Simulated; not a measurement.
## KAuCl4: 39K NMR of the central transition

Cell: a structure deposited in the COD, its atoms then relaxed with PBE in this cell.

```yaml
crystal:
  lattice:
    - [8.61900, 0.00000, 0.00000]
    - [0.00000, 6.35000, 0.00000]
    - [-1.21285, 0.00000, 12.10841]
  atoms:
    - { symbol: K, position: [0.78814, 0.45170, 0.31776] }
    - { symbol: K, position: [0.21186, 0.95170, 0.18224] }
    - { symbol: K, position: [0.21186, 0.54830, 0.68224] }
    - { symbol: K, position: [0.78814, 0.04830, 0.81776] }
    - { symbol: Au, position: [0.00000, 0.50000, 0.00000] }
    - { symbol: Au, position: [0.00000, 0.00000, 0.50000] }
    - { symbol: Au, position: [0.50000, 0.50000, 0.00000] }
    - { symbol: Au, position: [0.50000, 0.00000, 0.50000] }
    - { symbol: Cl, position: [0.87001, 0.79876, 0.04898] }
    - { symbol: Cl, position: [0.12999, 0.29876, 0.45102] }
    - { symbol: Cl, position: [0.12999, 0.20124, 0.95102] }
    - { symbol: Cl, position: [0.87001, 0.70124, 0.54898] }
    - { symbol: Cl, position: [0.66770, 0.23816, 0.07102] }
    - { symbol: Cl, position: [0.33230, 0.73816, 0.42898] }
    - { symbol: Cl, position: [0.33230, 0.76184, 0.92898] }
    - { symbol: Cl, position: [0.66770, 0.26184, 0.57102] }
    - { symbol: Cl, position: [0.50688, 0.65540, 0.17209] }
    - { symbol: Cl, position: [0.49312, 0.15540, 0.32791] }
    - { symbol: Cl, position: [0.49312, 0.34460, 0.82791] }
    - { symbol: Cl, position: [0.50688, 0.84460, 0.67209] }
    - { symbol: Cl, position: [0.09797, 0.45079, 0.18238] }
    - { symbol: Cl, position: [0.90203, 0.95079, 0.31762] }
    - { symbol: Cl, position: [0.90203, 0.54921, 0.81762] }
    - { symbol: Cl, position: [0.09797, 0.04921, 0.68238] }
```

Atoms are numbered from 1 in the order listed; like atoms form one site, named after its first atom.

All values are calculated (DFT, r2SCAN, plane waves and PAW, scalar-relativistic, 500 eV cutoff, Γ-centred 4×5×3 k-points, Fermi–Dirac smearing 0.02 eV), not measured.

39K has I = 3/2 and Q = 60.30 mb (Pyykkö 2018); at 23.5 T its Larmor frequency is ν₀ = 46.7 MHz. Only the quadrupole interaction is simulated: positions count from each site's isotropic chemical shift, and J coupling is left out, as are shift anisotropy and dipolar coupling, which fast spinning averages.

Simulated pattern of one K site (fast magic-angle spinning, Gaussian broadening 0.04 kHz):

offset (kHz), height and a bar:
```
   -2.070          0 
   -2.004          1 
   -1.938          8 ##
   -1.871          8 ##
   -1.805          8 ##
   -1.738          8 ##
   -1.672          9 ###
   -1.605          9 ###
   -1.539          9 ###
   -1.472         12 ###
   -1.406         32 ##########
   -1.340         39 ############
   -1.273         44 #############
   -1.207         53 ################
   -1.140         85 ##########################
   -1.074         88 ##########################
   -1.007         68 ####################
   -0.941         62 ###################
   -0.875         60 ##################
   -0.808         59 ##################
   -0.742         60 ##################
   -0.675         63 ###################
   -0.609         69 #####################
   -0.542         85 #########################
   -0.476        100 ##############################
   -0.409         73 ######################
   -0.343         62 ###################
   -0.277         56 #################
   -0.210         51 ###############
   -0.144         37 ###########
   -0.077          1 
   -0.011          0
```

(1) Which |C_Q| and η does the pattern imply?

Answers

(1) The pattern spans 1.85 kHz before broadening and its centre of gravity is at -0.805 kHz, which fixes P_Q; the places of the horns and steps fix η. That gives P_Q = 1.23 MHz, |C_Q| = 1.21 MHz and η = 0.33. The sign of C_Q can't be read from the pattern.

Hardware: 1 thread of Arm Neoverse V2 (aarch64; 8 cores open to the job, memory cap 3.0 GiB, no GPU), a shared host with a load of 0.6 a core. Wall time 5.3 min, CPU time 5.3 min, peak memory 2.6 GiB.
